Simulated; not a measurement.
Charge transition levels of Ag started on a Ta site in cubic perovskite KTaO3

Supercell of 40 atoms (a = 7.971 Å, b = 7.971 Å, c = 7.971 Å, α = 90.00°, β = 90.00°, γ = 90.00°), the single k point (¼, ¼, ¼) without its symmetry partners, the program with PAW and plane waves, without spin–orbit coupling. Each charge state was relaxed with PBEsol; where several starts ran, each row takes the lowest. The valence top and gap of the host come from its small cell on a dense mesh, with the band extrema sought between the mesh points, lined up by the mean potential. Energies hold the monopole and alignment terms (assumed dielectric constant 200) and put the Fermi level at the host's valence top.

PBEsol (host gap 2.13 eV):

```
charge  energy less that of q = +1 (eV)  moment (μB)  nearest atoms to the placed atom or the middle of the vacant sites (Å)
   +1*                            0.000          1.0                          O 2.03, O 2.03, O 2.03, O 2.03, O 2.03, O 2.03
    0*                           -0.269          0.0                          O 2.03, O 2.03, O 2.03, O 2.03, O 2.03, O 2.03
    −1                           -0.025          1.0                          O 2.06, O 2.06, O 2.06, O 2.06, O 2.06, O 2.06
    −2                            0.690          2.0                          O 2.09, O 2.09, O 2.09, O 2.09, O 2.09, O 2.10
```

(1) Where do the PBEsol transition levels lie? A level (q/q′) is [E(q′) − E(q)]/(q − q′).

* the charge sits partly or wholly in a band of the host, so this cell can't place a level with this state, and a match or miss with it says little.

A level within a few tenths of an eV of an edge may be shallow, or near the edge only because that functional's gap is too small. A cell of this size at one k point can't place a shallow carrier.

Semilocal functionals tend to spread a hole or an electron that a hybrid traps.

The ideal cubic host may itself distort around the defect, which enters these energies.

By PBEsol the host's top filled band at this k point lies 0.18 eV below the valence top and its lowest empty band 0.80 eV above the conduction edge. A charge in those bands shifts the levels by as much, and the point-charge term doesn't apply to it.

A level outside the gap means that one of its two charge states isn't stable for a Fermi level in the gap, in this cell.

Results:

(1) Among the charges computed, from the valence top: (+1/0) at -0.27 eV (with a starred state), below the gap; (0/−1) at 0.24 eV (with a starred state); (−1/−2) at 0.72 eV.

The one level that can be read with some confidence is (−1/−2) at 0.72 eV, a deep acceptor level in the lower half of the gap. Acceptor behaviour is expected, since silver normally gives up far fewer electrons than the five given up by the tantalum it replaces.

Formally, the −1 and −2 states correspond to Ag(IV) d⁷ and Ag(III) d⁸. Their moments of 1.0 and 2.0 μB fit one and then two parallel electrons in the e_g-derived orbitals of the octahedral site. These orbitals are σ-antibonding between Ag and O, which explains why the Ag–O distances grow from 2.06 to about 2.09 Å as the second electron enters. At such high formal oxidation states much of the hole density probably sits on oxygen. That may also be why the −1 state lacks the Jahn–Teller distortion expected of a single e_g electron, though a relaxation held near its symmetric start would look the same.

Ordinary Ag(I) on this site would correspond to −4, so the calculation doesn't establish the charge state in n-type material.

Wall-clock times, where recorded: PBEsol single point (6 runs), 0.3 to 7.3 s each on 7 to 8 threads, plus one NVIDIA GB300 GPU for 2 of the runs; PBEsol relaxation (4 runs, 40 atoms), 30 to 39 s each on 2 to 7 threads, plus one NVIDIA H100 GPU for 2 of the runs. They ran on 2 to 8 threads of AMD EPYC 7R13 or Arm Neoverse V2 (where recorded), plus one NVIDIA GB300 or H100 GPU for 4 of the runs. Launch command of the longest: `dft run in.yaml --threads 7 --pin off --max-ram 13300MiB --runs-dir r --events-out ev --progress --plain`. This isn't a like-for-like benchmark. Some machines were shared with other jobs. The program was a development build.
